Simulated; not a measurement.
Theory: DFT PBE, scalar-relativistic, plane waves, PAW. Settings: cutoff 420 eV, Γ-centred meshes spaced at most about 0.3 Å⁻¹, and about 0.25 Å⁻¹ or finer for metals (2π included), Gaussian smearing. No spin polarisation in the final relaxations.

All energies are static (0 K, no zero-point motion).

Two relaxed structures of NaW2Au:

A. Space group P4/mmm (No. 123), tetragonal, a = 2.689 Å, c = 10.074 Å. Na is surrounded by 4 Na at 2.69 Å and 8 W at 3.36 Å; W has 4 W at 2.69 Å, 4 Au at 2.96 Å and 4 Na at 3.36 Å; Au is surrounded by 4 Au at 2.69 Å and 8 W at 2.96 Å.

B. Space group P4/mmm (No. 123), tetragonal, a = 3.575 Å, c = 5.672 Å. Na has 2 Au at 2.84 Å, 8 W at 3.01 Å and 4 Na at 3.57 Å; around W lie 1 W at 2.42 Å, 4 Au at 2.80 Å, 4 Na at 3.01 Å and 1 W at 3.25 Å; Au has 8 W at 2.80 Å, 2 Na at 2.84 Å and 4 Au at 3.57 Å.

Task: Which is lower in energy, and by how much?

Result: A is lower, by 0.36 eV/atom. A has space group P4/mmm (No. 123), 18.2 Å³/atom and no gap on its mesh; B has space group P4/mmm (No. 123), 18.1 Å³/atom and no gap. Counting all near atoms (those within 1.25 times the shortest distance at each site; a plus sign parts nearer from farther groups), A has Na 4+8, W 4+4+4, Au 4+8 and B has Na 10, W 1+8, Au 10. Even the lower one lies +0.86 eV/atom against the reference forms of the elements (uncorrected), so neither is stable at this level. Both come from invented guesses.

These runs have no spin–orbit coupling, which can matter for Au and W. Cells relaxed within their symmetry can be saddle points.

Of two of the runs behind this (PBE cell relaxation; inputs of 4 atoms), the shorter took 32 s of wall time and the longer 2 min, on one thread of Intel Xeon Platinum 8488C (Sapphire Rapids). Launch command: `dft run input.yaml --threads 1 --pin off --max-ram 2560MiB --backend cpu --events-out ev --progress --plain --runs-dir out`. The hosts were shared, and the program was a development build.
